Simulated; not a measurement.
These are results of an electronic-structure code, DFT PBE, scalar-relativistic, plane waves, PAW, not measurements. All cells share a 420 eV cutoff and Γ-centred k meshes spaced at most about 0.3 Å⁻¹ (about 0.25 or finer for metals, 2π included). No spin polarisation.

These are static total energies at zero pressure.

Question: Which of these relaxed structures of Ge₃Cl₂ is the lowest in energy?
A.

```
CELL_PARAMETERS angstrom
4.15802 0.00000 0.00000
-2.07901 3.60095 0.00000
0.00000 0.00000 20.27733
ATOMIC_POSITIONS crystal
Ge 0.66667 0.33333 0.98274
Ge 0.33333 0.66667 0.01726
Ge 0.33333 0.66667 0.59944
Ge 0.00000 0.00000 0.56149
Ge 0.66667 0.33333 0.40056
Ge 0.00000 0.00000 0.43851
Cl 0.66667 0.33333 0.87507
Cl 0.33333 0.66667 0.12493
Cl 0.33333 0.66667 0.70695
Cl 0.66667 0.33333 0.29305
```

B.

```
CELL_PARAMETERS angstrom
6.60065 0.00000 0.00000
0.00000 6.60065 0.00000
0.00000 0.00000 6.60065
ATOMIC_POSITIONS crystal
Ge 0.00000 0.50000 0.50000
Ge 0.00000 0.50000 0.00000
Ge 0.50000 0.00000 0.50000
Ge 0.00000 0.00000 0.50000
Ge 0.50000 0.00000 0.00000
Ge 0.50000 0.50000 0.00000
Cl 0.25000 0.25000 0.25000
Cl 0.25000 0.75000 0.75000
Cl 0.75000 0.75000 0.25000
Cl 0.75000 0.25000 0.75000
```

C.

```
CELL_PARAMETERS angstrom
2.08269 -11.29382 0.00000
2.08269 11.29382 0.00000
0.00000 0.00000 6.23749
ATOMIC_POSITIONS crystal
Ge 0.33244 0.66756 0.38590
Ge 0.83244 0.16756 0.61410
Ge 0.25000 0.75000 0.11471
Ge 0.75000 0.25000 0.88529
Ge 0.66756 0.33244 0.61410
Ge 0.16756 0.83244 0.38590
Cl 0.41944 0.58056 0.23803
Cl 0.91944 0.08056 0.76197
Cl 0.58056 0.41944 0.76197
Cl 0.08056 0.91944 0.23803
```

D.

```
CELL_PARAMETERS angstrom
4.01191 0.00000 0.00000
-2.00595 3.47442 0.00000
0.00000 0.00000 11.90957
ATOMIC_POSITIONS crystal
Ge 0.66667 0.33333 0.47107
Ge 0.33333 0.66667 0.52893
Ge 0.00000 0.00000 0.00000
Cl 0.33333 0.66667 0.12025
Cl 0.66667 0.33333 0.87975
```

Answer: A. The next of these, C, lies 29 meV/atom higher. Forms: A P-3m1; C Cmme; D P-3m1; B Pn-3m. Counting Cl atoms around Ge (those within 1.25 times the shortest such distance or 1.15 times the sum of covalent radii; the shortest distance is added where it exceeds 1.18 times the sum of covalent radii; a slash parts the counts of unlike sites): A has Ge 1/3 from 3.8 Å; C has Ge 1/2 from 3.9 Å; D has Ge 4 from 4.8 Å/6 from 2.7 Å; B has Ge 4 from 2.9 Å. A holds Ge–Ge nets (shortest 2.49 Å); C holds Ge–Ge nets (shortest 2.52 Å); D holds Ge–Ge nets (shortest 2.42 Å) (bonds between like non-metal atoms; other contacts aren't counted). All come from invented guesses.

The k mesh leaves some 4 meV/atom of noise in the energy of each metallic cell. Weakly bound directions are ill-defined at this level, which has no dispersion term (P-3m1 at 30.4 Å³/atom, Cmme, P-3m1 at 33.2 Å³/atom), and this can change margins and order among such cells. Cells relaxed within their symmetry can be saddle points. Some types were kept out of the candidates beforehand, so the set may lack a known form.
